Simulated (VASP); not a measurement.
# Settings for BeS: levels at Γ with a hybrid functional

BeS, F-43m (no. 216), 2 atoms in the cell. LDA0; PAW potentials S, Be (PBE set). VASP 6.6.1.

Wanted: direct gap at Γ within 0.02 eV; width of the valence levels at Γ within 0.03 eV.

Exchange at q = 0: truncated.

POSCAR:
```
BeS
1.0
    0.0000000000      2.4250000000      2.4250000000
    2.4250000000      0.0000000000      2.4250000000
    2.4250000000      2.4250000000      0.0000000000
S Be
1 1
Direct
    0.7500000000      0.7500000000      0.7500000000
    0.0000000000      0.0000000000      0.0000000000
```

The series start from k mesh: 6 x 6 x 6; ENCUT (eV): 450; PRECFOCK: Fast; NKRED: 1; LMAXFOCK: 4; EDIFF (eV): 1e-6; ALGO: Normal (ACE). Each series keeps the choices made before it, and each single choice may use up half of a tolerance. Times cover all steps of a run.

## k mesh

| k mesh | Direct gap at Γ (eV) | Width of the valence levels at Γ (eV) | Time (s) |
|---|---|---|---|
| 4 x 4 x 4 | 7.584 | 15.101 | 6.0 |
| 6 x 6 x 6 | 7.563 | 15.108 | 19 |
| 8 x 8 x 8 (reference) | 7.558 | 15.110 | 66 |

## ENCUT (eV)

| ENCUT (eV) | Direct gap at Γ (eV) | Width of the valence levels at Γ (eV) |
|---|---|---|
| 300 | 7.570 | 15.109 |
| 350 | 7.565 | 15.108 |
| 400 | 7.563 | 15.108 |
| 450 | 7.563 | 15.108 |
| 520 | 7.563 | 15.107 |
| 600 | 7.564 | 15.107 |
| 700 (reference) | 7.563 | 15.107 |

## PRECFOCK

| PRECFOCK | Direct gap at Γ (eV) | Width of the valence levels at Γ (eV) | Time (s) |
|---|---|---|---|
| Low | 7.570 | 15.109 | 9.6 |
| Fast | 7.570 | 15.109 | 10 |
| Normal | 7.570 | 15.109 | 21 |
| Accurate (reference) | 7.570 | 15.109 | 55 |

## NKRED

| NKRED | Direct gap at Γ (eV) | Width of the valence levels at Γ (eV) | Time (s) |
|---|---|---|---|
| 2 | 7.710 | 14.982 | 3.5 |
| EVENONLY | 7.561 | 15.114 | 5.9 |
| 1 (reference) | 7.570 | 15.109 | 9.6 |

## LMAXFOCK

| LMAXFOCK | Direct gap at Γ (eV) | Width of the valence levels at Γ (eV) | Time (s) |
|---|---|---|---|
| 2 | 7.561 | 15.114 | 6.0 |
| 4 | 7.561 | 15.114 | 5.9 |
| 6 (reference) | 7.561 | 15.114 | 6.2 |

## EDIFF (eV)

| EDIFF (eV) | Direct gap at Γ (eV) | Width of the valence levels at Γ (eV) | Time (s) |
|---|---|---|---|
| 0.0001 | 7.562 | 15.114 | 4.6 |
| 1e-5 | 7.561 | 15.114 | 4.9 |
| 1e-6 | 7.561 | 15.114 | 6.0 |
| 1e-7 (reference) | 7.561 | 15.114 | 6.8 |

## ALGO

| ALGO | Direct gap at Γ (eV) | Width of the valence levels at Γ (eV) | Time (s) |
|---|---|---|---|
| Normal (ACE) | 7.562 | 15.114 | 4.6 |
| All | 7.561 | 15.114 | 7.4 |
| Damped, TIME 0.4 | 7.560 | 15.115 | 6.4 |
| Normal, LFOCKACE off | 7.562 | 15.114 | 8.2 |
| Normal, no PBE start | 7.565 | 15.112 | 6.3 |

## Question

The rows run from the loosest to the tightest (no order: ALGO). For each series: choose the loosest value from which every tighter one stays within half of the tolerance; where there is no order, keep the first row unless others stay within half of the tolerance and take at least 30 % less time, and then take the fastest.

## Answer

- k mesh: 6 x 6 x 6
- ENCUT (eV): 300
- PRECFOCK: Low
- NKRED: EVENONLY
- LMAXFOCK: 2
- EDIFF (eV): 0.0001
- ALGO: Normal (ACE)

## All choices together

| Input | Direct gap at Γ (eV) | Width of the valence levels at Γ (eV) |
|---|---|---|
| program defaults, coarse mesh (naive) | 7.605 | 15.108 |
| chosen settings | 7.562 | 15.114 |
| reference settings throughout | 7.559 | 15.109 |

The tolerance is met.

## The input

INCAR.step1:
```
PREC = Accurate
ENCUT = 300
EDIFF = 1E-5
ISMEAR = 0
SIGMA = 0.02
LREAL = False
LASPH = True
GGA_COMPAT = False
ALGO = Normal
NELM = 150
ISIF = 2
LWAVE = True
LCHARG = False
GGA = PE
NBANDS = 11
KPAR = 4
```

INCAR.step2:
```
PREC = Accurate
ENCUT = 300
EDIFF = 1E-4
ISMEAR = 0
SIGMA = 0.02
LREAL = False
LASPH = True
GGA_COMPAT = False
ALGO = Normal
NELM = 150
ISIF = 2
LWAVE = False
LCHARG = False
ISTART = 1
GGA = CA
LHFCALC = True
AEXX = 0.25
NBANDS = 11
PRECFOCK = Low
HFRCUT = -1
KPAR = 4
EVENONLY = True
LMAXFOCK = 2
```

KPOINTS:
```
Automatic mesh
0
Gamma
  6 6 6
  0 0 0
```

Commands (each step's output is kept before the next begins):
```
cat potpaw_PBE.64/S/POTCAR potpaw_PBE.64/Be/POTCAR > POTCAR
cp INCAR.step1 INCAR
mpirun -np 4 vasp_std > vasp.out
cp INCAR.step2 INCAR
mpirun -np 4 vasp_std > vasp.out
```

The chosen input took VASP 6.6.1 4.6 s on 4 cores (Intel Xeon Platinum 8488C (Sapphire Rapids)), a shared host.

## An input that fails: NKRED 5

VASP's message: internal error in FOCK_FCC: number of k-points incorrect 4 216 5 5 If you are not a developer, you should not encounter this problem. Please submit a bug report.

Changes against the starting input:
```
(step 2)
+ NKRED = 5
```
